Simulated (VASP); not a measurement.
VASP 6.6.1 run: MgSe

INCAR

```
ISIF = 2
LASPH = .TRUE.
NSW = 0
ISMEAR = -1
SIGMA = 0.02
LREAL = .FALSE.
EDIFF = 1E-7
NELM = 120
LCHARG = .FALSE.
ENCUT = 520
LWAVE = .FALSE.
METAGGA = RSCAN
IBRION = -1
PREC = Accurate
ALGO = VeryFast
NBANDS = 11
```

KPOINTS

```
KPOINTS created by Atomic Simulation Environment
0
Gamma
8 8 8
0 0 0
```

POSCAR

```
Mg Se
 1.0000000000000000
     0.0380613310000000    3.0116028164999999    3.0116028164999999
     3.0116028164999999    0.0380613310000000    3.0116028164999999
     3.0116028164999999    3.0116028164999999    0.0380613310000000
 Mg  Se
   1   1
Cartesian
  0.0065473477746719  0.0065473477746719  0.0065473477746719
  1.5087693932253281  1.5087693932253281  1.5087693932253281
```

The recommended PBE PAW datasets give the neutral cell 8 valence electrons.

Command

```
mpirun -np 1 vasp_std
```

Task: How does this run end, and what does it give?

Result: It converged. Results: gap between bands v and c on the k mesh 3.12 eV; least direct gap on the k mesh 3.12 eV; pressure -1.2 GPa. Band v is the last that the valence electrons fill when counted band by band, and c is the next.

OSZICAR

```
N       E                     dE             d eps       ncg     rms          rms(c)
RMM:   1     0.133680636941E+02    0.13368E+02   -0.15876E+03   715   0.422E+02
RMM:   2    -0.193684392260E+02   -0.32737E+02   -0.31060E+02   715   0.870E+01
RMM:   3    -0.310387905581E+02   -0.11670E+02   -0.83276E+01   715   0.398E+01
RMM:   4    -0.335754755379E+02   -0.25367E+01   -0.17083E+01   715   0.218E+01
RMM:   5    -0.338677247212E+02   -0.29225E+00   -0.22958E+00   715   0.843E+00
RMM:   6    -0.339074896932E+02   -0.39765E-01   -0.31445E-01   715   0.333E+00
RMM:   7    -0.339124306102E+02   -0.49409E-02   -0.44007E-02   715   0.133E+00
RMM:   8    -0.339131418423E+02   -0.71123E-03   -0.65162E-03   715   0.549E-01
RMM:   9    -0.339132489571E+02   -0.10711E-03   -0.10281E-03  1818   0.234E-01
RMM:  10    -0.339132719148E+02   -0.22958E-04   -0.22293E-04  1840   0.116E-01
RMM:  11    -0.339132748599E+02   -0.29451E-05   -0.28274E-05  1849   0.428E-02
RMM:  12    -0.339132756586E+02   -0.79866E-06   -0.79394E-06  1839   0.227E-02    0.305E+00
RMM:  13    -0.325171998873E+02    0.13961E+01   -0.58923E-01  2860   0.388E+00    0.227E+00
RMM:  14    -0.325167903469E+02    0.40954E-03   -0.16754E-01  2654   0.186E+00    0.107E+00
RMM:  15    -0.325269529368E+02   -0.10163E-01   -0.83828E-03  2085   0.667E-01    0.148E-01
RMM:  16    -0.325275894373E+02   -0.63650E-03   -0.12076E-03  1745   0.331E-01    0.152E-01
RMM:  17    -0.325276255725E+02   -0.36135E-04   -0.95454E-05  1722   0.897E-02    0.187E-02
RMM:  18    -0.325276151532E+02    0.10419E-04   -0.28330E-05  1707   0.296E-02    0.137E-02
RMM:  19    -0.325276156885E+02   -0.53531E-06   -0.25036E-06  1808   0.110E-02    0.596E-03
RMM:  20    -0.325276149960E+02    0.69253E-06   -0.43352E-07  1731   0.449E-03    0.101E-03
RMM:  21    -0.325276149634E+02    0.32557E-07   -0.10163E-07  1526   0.226E-03
   1 F= -.32527615E+02 E0= -.32527615E+02  d E =-.112570E-10
```

On sound settings PBE gives a gap of 2.51 eV on its mesh and a pressure of 0.2 GPa for the intended cell.

Timing: the VASP run behind this (2 atoms in its input) took 2.5 min of wall time on one MPI rank of Intel Xeon Platinum 8488C. The host was shared, so the time is rough.
